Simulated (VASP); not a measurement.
# CdS: excitons of finite momentum

CdS, F-43m (no. 216), 2 atoms in the cell. PBE, G0W0 and BSE; PAW potentials Cd_GW, S_GW (PBE set).

GW step before the BSE: G0W0.

## Input

INCAR.step1:
```
SYSTEM = CdS
PREC = Accurate
ENCUT = 260
ISMEAR = 0
SIGMA = 0.02
EDIFF = 1E-8
LASPH = .TRUE.
KPAR = 4
LWAVE = .TRUE.
LCHARG = .FALSE.
```

INCAR.step2, as INCAR.step1 but for:
```
- EDIFF = 1E-8
+ EDIFF = 1E-7
+ ALGO = Exact
+ NELM = 1
+ LOPTICS = .TRUE.
+ ISTART = 1
+ NBANDS = 69
+ NEDOS = 2000
```

INCAR.step3:
```
SYSTEM = CdS
PREC = Accurate
ENCUT = 260
ISMEAR = 0
SIGMA = 0.02
LASPH = .TRUE.
KPAR = 4
LWAVE = .TRUE.
LCHARG = .FALSE.
ALGO = EVGW0
NELMGW = 1
ISTART = 1
NBANDS = 69
ENCUTGW = 120
NOMEGA = 96
OMEGAMAX = 20
NBANDSGW = 25
PRECFOCK = Fast
```

INCAR.step4:
```
SYSTEM = CdS
PREC = Accurate
ENCUT = 260
ISMEAR = 0
SIGMA = 0.02
LASPH = .TRUE.
KPAR = 4
LWAVE = .FALSE.
LCHARG = .FALSE.
ALGO = BSE
NBANDS = 69
NBANDSO = 4
NBANDSV = 4
IBSE = 2
NBSEEIG = 4
ENCUTGW = 120
PRECFOCK = Fast
ANTIRES = 2
OMEGAMAX = 25
CSHIFT = 0.15
NOMEGA = 1000
ISTART = 1
KPOINT_BSE = 1
```

INCAR.step5, as INCAR.step4 but for:
```
- KPOINT_BSE = 1
+ KPOINT_BSE = 2
```

INCAR.step6 to INCAR.step11 change the same tag again: KPOINT_BSE = 3, 4, 5, 6, 7, 8.

KPOINTS:
```
k-points
0
Gamma
  4 4 4
```

POSCAR:
```
CdS
1.0
    0.0000000000      2.9165000000      2.9165000000
    2.9165000000      0.0000000000      2.9165000000
    2.9165000000      2.9165000000      0.0000000000
Cd S
1 1
Direct
    0.0000000000      0.0000000000      0.0000000000
    0.7500000000      0.7500000000      0.7500000000
```

Commands (each step's output is kept before the next begins):
```
cat potpaw_PBE.64/Cd_GW/POTCAR potpaw_PBE.64/S_GW/POTCAR > POTCAR
cp INCAR.step1 INCAR
mpirun -np 4 vasp_std > vasp.out
cp INCAR.step2 INCAR
mpirun -np 4 vasp_std > vasp.out
cp INCAR.step3 INCAR
mpirun -np 4 vasp_std > vasp.out
cp INCAR.step4 INCAR
mpirun -np 4 vasp_std > vasp.out
cp INCAR.step5 INCAR
mpirun -np 4 vasp_std > vasp.out
cp INCAR.step6 INCAR
mpirun -np 4 vasp_std > vasp.out
cp INCAR.step7 INCAR
mpirun -np 4 vasp_std > vasp.out
cp INCAR.step8 INCAR
mpirun -np 4 vasp_std > vasp.out
cp INCAR.step9 INCAR
mpirun -np 4 vasp_std > vasp.out
cp INCAR.step10 INCAR
mpirun -np 4 vasp_std > vasp.out
cp INCAR.step11 INCAR
mpirun -np 4 vasp_std > vasp.out
```

## Result

- Direct quasiparticle gap on the mesh (eV): 1.84
- Direct Kohn-Sham gap on the mesh (eV): 1.12

One ground state, settings moved in the last step alone:

| Settings | q (reciprocal lattice) | ε at zero frequency | First excitation (eV) | First bright (eV) | Time (s) |
|---|---|---|---|---|---|
| q point 1 | 0.000 0.000 0.000 | 9.65 | 1.578 | 1.578 | 10 |
| q point 2 | 0.250 0.000 0.000 | 3.55 | 2.015 | 3.375 | 10 |
| q point 3 | 0.500 0.000 0.000 | 1.97 | 2.401 | 3.616 | 10 |
| q point 4 | 0.250 0.250 0.000 | 3.59 | 2.696 | 3.805 | 10 |
| q point 5 | 0.500 0.250 0.000 | 2.35 | 3.045 | 3.722 | 10 |
| q point 6 | -0.250 0.250 0.000 | 2.72 | 2.422 | 3.745 | 10 |
| q point 7 | 0.500 0.500 0.000 | 1.90 | 3.609 | 3.864 | 11 |
| q point 8 | -0.250 0.500 0.250 | 1.79 | 3.994 | 3.994 | 10 |

Make-up of the lowest excitation at q = 0 on this mesh, one of several of nearly equal energy, so its shares depend on the choice among them:

| k point | From band | To band | Share |
|---|---|---|---|
| 0.000 0.000 0.000 | 7 | 10 | 0.73 |
| 0.000 0.000 0.000 | 8 | 10 | 0.26 |
| -0.250 -0.250 -0.250 | 8 | 10 | 0.00 |
| -0.250 0.000 0.000 | 8 | 10 | 0.00 |
| 0.250 0.250 0.250 | 8 | 10 | 0.00 |
| 0.250 0.000 0.000 | 8 | 10 | 0.00 |

Limits: The 4×4×4 mesh is coarse for a spectrum: peaks stand apart that a denser mesh merges, and ε at zero frequency comes out too high; spin-orbit coupling is left out, which can matter with atoms this heavy; bands, mesh and cutoff of the G0W0 step are small, so absolute energies aren't converged; the pairs hold 4 valence and 4 conduction bands, and what lies beyond is missing from ε; on so coarse a mesh the pull between electron and hole comes out too strong, so excitations lie too far below the gap.

VASP 6.6.1 took 126 s on 4 cores (Intel Xeon Platinum 8259CL @ 2.50GHz (Skylake/Cascade Lake)), a shared host.
